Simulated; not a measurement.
BSe (GaSe-type monolayer), relaxed with r2SCAN: 4 runs, each a calculation of independent-particle optics. In-plane lattice: a = 3.243 Å, b = 3.243 Å, γ = 120.0°; thickness between the outer nuclei 3.58 Å. Around B lie 1 B at 1.71 Å and 3 Se at 2.09 Å; around Se lie 3 B at 2.09 Å. The cell comes from a prototype generator: it can be a known phase or a hypothetical one. Spin polarisation is off.

```
B Se
1.0
     3.24309    0.00000    0.00000
    -1.62154    2.80860    0.00000
     0.00000    0.00000   30.51009
B Se
2 2
Direct
  0.33333 0.66667 0.38857
  0.33333 0.66667 0.33250
  0.66667 0.33333 0.41924
  0.66667 0.33333 0.30183
```
The sheet repeats along a and b alone.

On meshes this coarse, single peaks can be features of the mesh. No local fields, no excitons; the zone sum runs over the cells of the mesh, and ε∞ includes the bands left out of the spectrum. Up to four peaks are listed, those above 15 % of the tallest and inside the complete range; the four can differ from row to row. Rows marked drawn have settings drawn at random (some not listed).

```json
{"functional": "PBE", "k mesh": "9×9×1", "broadening (eV)": "0.1", "scissors (eV)": "0.00", "range (eV)": "0–15", "settings": "chosen", "direct gap on the mesh before scissors (eV)": "3.23", "ε∞ xx": "2.77", "ε∞ yy": "2.77", "ε∞ zz": "2.05", "complete up to (eV)": "15.0", "tallest peaks of mean ε₂ (eV)": "4.75 5.40 7.60 7.95"}
{"functional": "r2SCAN", "k mesh": "9×9×1", "broadening (eV)": "0.1", "scissors (eV)": "0.00", "range (eV)": "0–15", "settings": "chosen", "direct gap on the mesh before scissors (eV)": "3.61", "ε∞ xx": "2.58", "ε∞ yy": "2.58", "ε∞ zz": "1.96", "complete up to (eV)": "15.0", "tallest peaks of mean ε₂ (eV)": "5.15 5.90 6.80 7.50"}
{"functional": "PBE", "k mesh": "9×9×1", "broadening (eV)": "0.1", "scissors (eV)": "1.03 (to HSE06)", "range (eV)": "0–15", "settings": "chosen", "direct gap on the mesh before scissors (eV)": "3.23", "ε∞ xx": "2.51", "ε∞ yy": "2.51", "ε∞ zz": "1.93", "complete up to (eV)": "15.0", "tallest peaks of mean ε₂ (eV)": "5.75 6.45 8.65 9.00"}
```

Question: Estimate from these rows what the further settings give.
```json
{"functional": "r2SCAN", "k mesh": "6×6×1", "broadening (eV)": "0.4", "scissors (eV)": "2.50", "range (eV)": "0.5–30", "settings": "drawn"}
```

Answer:
```tsv
functional	k mesh	broadening (eV)	scissors (eV)	range (eV)	settings	direct gap on the mesh before scissors (eV)	ε∞ xx	ε∞ yy	ε∞ zz	complete up to (eV)	tallest peaks of mean ε₂ (eV)
r2SCAN	6×6×1	0.4	2.50	0.5–30	drawn	3.63	2.16	2.16	1.74	30.0	8.60
```

A sheet's ε refers to the whole height of the cell: ε − 1 falls as one over that height, zz lacks the depolarisation, and means are over the plane.

The fundamental gap is indirect (2.66 eV with PBE on 9×9×1); the table holds the direct one.

Spin-orbit coupling is left out.

Time and hardware: 4 timed runs behind this (inputs of 4 atoms) took 32 to 71 s of wall time each, on 2 threads of AMD EPYC 7R13 (Zen 3). Launch command: `dft run input.yaml --threads 2 --pin off --max-ram 20275MiB --backend cpu --events-out ev --progress --plain --runs-dir out`. The hosts were shared, so the times are rough. The program was a development build.
